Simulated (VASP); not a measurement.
# Mg, RPA pressure from two volumes: which settings are enough?

Mg, I4/mmm (no. 139), 1 atom in the cell. PBE, RPA total energies; PAW potentials Mg_GW (PBE set). VASP 6.6.1.

Wanted: RPA pressure within 0.5 GPa.

Volumes (share of the given one): 0.97, 1.03; Procedure: DFT and exact exchange, then all-in-one ACFDT on the same mesh.

The series start from Plane-wave cutoff ENCUT (eV): 200; k mesh: 6x6x6; Smearing width SIGMA (eV): 0.1; Frequency points NOMEGA: 16; Share of all bands kept (NBANDSEXACT over plane waves): 1. Each series keeps the choices made before it, and each single choice may use up half of a tolerance. Times cover all steps of a run.

## Plane-wave cutoff ENCUT (eV)

| Plane-wave cutoff ENCUT (eV) | RPA pressure (GPa) | Time (s) |
|---|---|---|
| 150 | 0.87 | 49 |
| 200 | 0.79 | 86 |
| 250 | 0.77 | 91 |
| 300 (reference) | 0.77 | 123 |

Chosen: 150, the loosest value from which every tighter one stays within half of the tolerance.

## k mesh

| k mesh | RPA pressure (GPa) | Time (s) |
|---|---|---|
| 2x2x2 | 2.46 | 34 |
| 4x4x4 | 0.61 | 32 |
| 6x6x6 | 0.87 | 49 |
| 8x8x8 (reference) | 0.96 | 109 |

Chosen: 6x6x6.

## Smearing width SIGMA (eV)

| Smearing width SIGMA (eV) | RPA pressure (GPa) | Time (s) |
|---|---|---|
| 0.2 | 0.89 | 48 |
| 0.1 | 0.87 | 49 |
| 0.05 (reference) | 0.85 | 52 |

Chosen: 0.2.

These runs use the 6 × 6 × 6 mesh, and narrower widths need denser meshes.

## Frequency points NOMEGA

| Frequency points NOMEGA | RPA pressure (GPa) | Time (s) |
|---|---|---|
| 6 | 35.76 | 27 |
| 8 | 2.71 | 30 |
| 12 | 0.91 | 37 |
| 16 | 0.89 | 48 |
| 24 (reference) | 0.89 | 94 |

Chosen: 12.

## Share of all bands kept (NBANDSEXACT over plane waves)

| Share of all bands kept (NBANDSEXACT over plane waves) | RPA pressure (GPa) | Time (s) |
|---|---|---|
| 0.2 | 0.76 | 31 |
| 0.4 | 0.34 | 39 |
| 0.7 | 1.01 | 37 |
| 1 (reference) | 0.91 | 37 |

Chosen: 0.7.

## All choices together

| Input | RPA pressure (GPa) | Time (s) |
|---|---|---|
| SIGMA = 0.2 on a coarse mesh (naive) | 0.54 | 48 |
| chosen settings | 1.01 | 37 |
| reference settings throughout | 0.88 | 747 |

The tolerance is met.

## The input

INCAR.step1:
```
SYSTEM = Mg
  ISMEAR = 0
  SIGMA = 0.2
  EDIFF = 1E-8
  PREC = Accurate
  LASPH = .True.
  LREAL = .False.
  LCHARG = .False.
  ENCUT = 150
  GGA = PE
  LWAVE = .True.
  ALGO = Normal
  KPAR = 4
```

INCAR.step2, as INCAR.step1 but for:
```
- LWAVE = .True.
- ALGO = Normal
+ ALGO = Eigenval
+ NELM = 1
+ LWAVE = .False.
+ PRECFOCK = Fast
+ LHFCALC = .True.
+ AEXX = 1.0
+ ALDAC = 0.0
+ AGGAC = 0.0
```

INCAR.step3:
```
SYSTEM = Mg
  ISMEAR = 0
  SIGMA = 0.2
  EDIFF = 1E-8
  PREC = Accurate
  LASPH = .True.
  LREAL = .False.
  LCHARG = .False.
  ENCUT = 150
  GGA = PE
  ALGO = ACFDT
  NOMEGA = 12
  LWAVE = .False.
  PRECFOCK = Fast
  ESF_SPLINES = .True.
  NBANDSEXACT = 72
```

INCAR.step6, as INCAR.step3 but for:
```
- NBANDSEXACT = 72
+ NBANDSEXACT = 77
```

KPOINTS:
```
Automatic mesh
0
Gamma
  6 6 6
  0 0 0
```

POSCAR.step1:
```
Mg
1.0
   -1.8174449920      1.8174449920      1.6624391832
    1.8174449920     -1.8174449920      1.6624391832
    1.8174449920      1.8174449920     -1.6624391832
Mg
1
Direct
    0.0000000000      0.0000000000      0.0000000000
```

POSCAR.step4:
```
Mg
1.0
   -1.8541709472      1.8541709472      1.6960328640
    1.8541709472     -1.8541709472      1.6960328640
    1.8541709472      1.8541709472     -1.6960328640
Mg
1
Direct
    0.0000000000      0.0000000000      0.0000000000
```

Commands (each step's output is kept before the next begins):
```
cat potpaw_PBE.64/Mg_GW/POTCAR > POTCAR
cp INCAR.step1 INCAR
cp POSCAR.step1 POSCAR
mpirun -np 4 vasp_std > vasp.out
cp INCAR.step2 INCAR
mpirun -np 4 vasp_std > vasp.out
rm WAVECAR CHG
cp INCAR.step3 INCAR
mpirun -np 4 vasp_std > vasp.out
rm WAVECAR CHG
cp INCAR.step1 INCAR
cp POSCAR.step4 POSCAR
mpirun -np 4 vasp_std > vasp.out
cp INCAR.step2 INCAR
mpirun -np 4 vasp_std > vasp.out
rm WAVECAR CHG
cp INCAR.step6 INCAR
mpirun -np 4 vasp_std > vasp.out
```

The naive input happens to agree within the tolerance here, in 48 s.

The chosen input took VASP 6.6.1 37 s on 4 cores (Intel Xeon Platinum 8559C (Emerald Rapids)), a shared host.
